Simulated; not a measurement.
Level of theory: DFT PBE, scalar-relativistic, plane waves, PAW. All cells share a 420 eV cutoff and Γ-centred k meshes spaced at most about 0.3 Å⁻¹ (about 0.25 or finer for metals, 2π included). No spin polarisation.

Temperature and zero-point effects are left out.

**Question.** Which of these relaxed structures of Zn3GeO is the lowest in energy?
A.

```cif
data_structure
_symmetry_space_group_name_H-M 'Pm-3m'
_symmetry_Int_Tables_number 221
_cell_length_a 4.2301
_cell_length_b 4.2301
_cell_length_c 4.2301
_cell_angle_alpha 90.000
_cell_angle_beta 90.000
_cell_angle_gamma 90.000
_cell_volume 75.69
loop_
_atom_site_label
_atom_site_type_symbol
_atom_site_symmetry_multiplicity
_atom_site_Wyckoff_symbol
_atom_site_fract_x
_atom_site_fract_y
_atom_site_fract_z
_atom_site_occupancy
Zn1 Zn 3 c 0.50000 0.50000 0.00000 1
Ge1 Ge 1 a 0.00000 0.00000 0.00000 1
O1 O 1 b 0.50000 0.50000 0.50000 1
```

B.

```cif
data_structure
_symmetry_space_group_name_H-M 'P6/mmm'
_symmetry_Int_Tables_number 191
_cell_length_a 5.2421
_cell_length_b 5.2421
_cell_length_c 3.8696
_cell_angle_alpha 90.000
_cell_angle_beta 90.000
_cell_angle_gamma 120.000
_cell_volume 92.09
loop_
_atom_site_label
_atom_site_type_symbol
_atom_site_symmetry_multiplicity
_atom_site_Wyckoff_symbol
_atom_site_fract_x
_atom_site_fract_y
_atom_site_fract_z
_atom_site_occupancy
Zn1 Zn 3 g 0.50000 0.00000 0.50000 1
Ge1 Ge 1 b 0.00000 0.00000 0.50000 1
O1 O 1 a 0.00000 0.00000 0.00000 1
```

C.

```cif
data_structure
_symmetry_space_group_name_H-M 'P4/mmm'
_symmetry_Int_Tables_number 123
_cell_length_a 3.0337
_cell_length_b 3.0337
_cell_length_c 8.3741
_cell_angle_alpha 90.000
_cell_angle_beta 90.000
_cell_angle_gamma 90.000
_cell_volume 77.07
loop_
_atom_site_label
_atom_site_type_symbol
_atom_site_symmetry_multiplicity
_atom_site_Wyckoff_symbol
_atom_site_fract_x
_atom_site_fract_y
_atom_site_fract_z
_atom_site_occupancy
Zn1 Zn 2 g 0.00000 0.00000 0.80374 1
Zn2 Zn 1 c 0.50000 0.50000 0.00000 1
Ge1 Ge 1 b 0.00000 0.00000 0.50000 1
O1 O 1 d 0.50000 0.50000 0.50000 1
```

**Answer.** C. The next of these, A, lies 87 meV/atom higher. Forms: C P4/mmm; A antiperovskite type, Pm-3m; B P6/mmm. Counting Ge or Zn atoms around O (for each partner element, those within 1.25 times its shortest distance or 1.15 times the sum of covalent radii, where it is the nearest in units of that sum or under 1.3): C has O 4; A has O 6; B has O 2. All come from invented guesses.

Cells relaxed within their symmetry can be saddle points. Some candidate types were left out of the draw beforehand, so a known form may be missing.
